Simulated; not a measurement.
Theory: DFT PBE, scalar-relativistic, plane waves, PAW. Cutoff 420 eV, Γ-centred meshes of about 0.25 Å⁻¹ or finer for metals and 0.3 Å⁻¹ for insulators (2π included), Gaussian smearing. Collinear spin where magnetic atoms keep a moment.

These are static total energies at zero pressure.

Compare these two cells of MnB3C3, each relaxed at this level.

1. (ferromagnetic moments up to 1.6 μB)

```
Mn B C
1.0
     4.70342    0.00000    0.00000
    -2.35171    4.07328    0.00000
     0.00000    0.00000    6.07233
Mn B C
2 6 6
Direct
  0.00000 0.00000 0.50000
  0.00000 0.00000 0.00000
  0.65764 0.00000 0.75000
  0.00000 0.65764 0.75000
  0.34236 0.34236 0.75000
  0.65764 0.65764 0.25000
  0.34236 0.00000 0.25000
  0.00000 0.34236 0.25000
  0.67664 0.67664 0.75000
  0.32336 0.00000 0.75000
  0.00000 0.32336 0.75000
  0.00000 0.67664 0.25000
  0.32336 0.32336 0.25000
  0.67664 0.00000 0.25000
```

2. (ferromagnetic moments up to 1.6 μB)

```
Mn B C
1.0
     4.70215    0.00000    0.00000
    -2.35107    4.07218    0.00000
     0.00000    0.00000    3.03765
Mn B C
1 3 3
Direct
  0.00000 0.00000 0.00000
  0.34281 0.00000 0.50000
  0.00000 0.34281 0.50000
  0.65719 0.65719 0.50000
  0.32231 0.32231 0.50000
  0.00000 0.67769 0.50000
  0.67769 0.00000 0.50000
```

Problem. Which is lower in energy, and by how much?

Solution. Cell 1 is lower, by 14 meV/atom. Cell 1 has space group P6_3/mcm (No. 193), 8.3 Å³/atom and no gap on its mesh; cell 2 has space group P-62m (No. 189), 8.3 Å³/atom and no gap. In cell 1, Mn has 6 C at 2.15 Å and 6 B at 2.21 Å; B has 3 C at 1.57 Å and 2 Mn at 2.21 Å; around C lie 3 B at 1.57 Å and 2 Mn at 2.15 Å. In cell 2, Mn has 6 C at 2.15 Å and 6 B at 2.21 Å; B has 3 C at 1.57 Å and 2 Mn at 2.21 Å; C has 3 B at 1.57 Å and 2 Mn at 2.15 Å. Both come from trial cells of a structure search.

The k mesh leaves some 4 meV/atom of noise in the energy of each metallic cell. Another magnetic order may lie lower. Cells relaxed within their symmetry can be saddle points.

Of two of the runs behind this (PBE cell relaxation; inputs of 7 to 14 atoms), the shorter took 4.1 min of wall time and the longer 4.6 min, on one thread of Arm Neoverse V2. Launch command: `dft run input.yaml --threads 1 --pin off --max-ram 2560MiB --backend cpu --events-out ev --progress --plain --runs-dir out`. The hosts were shared, and the program was a development build.
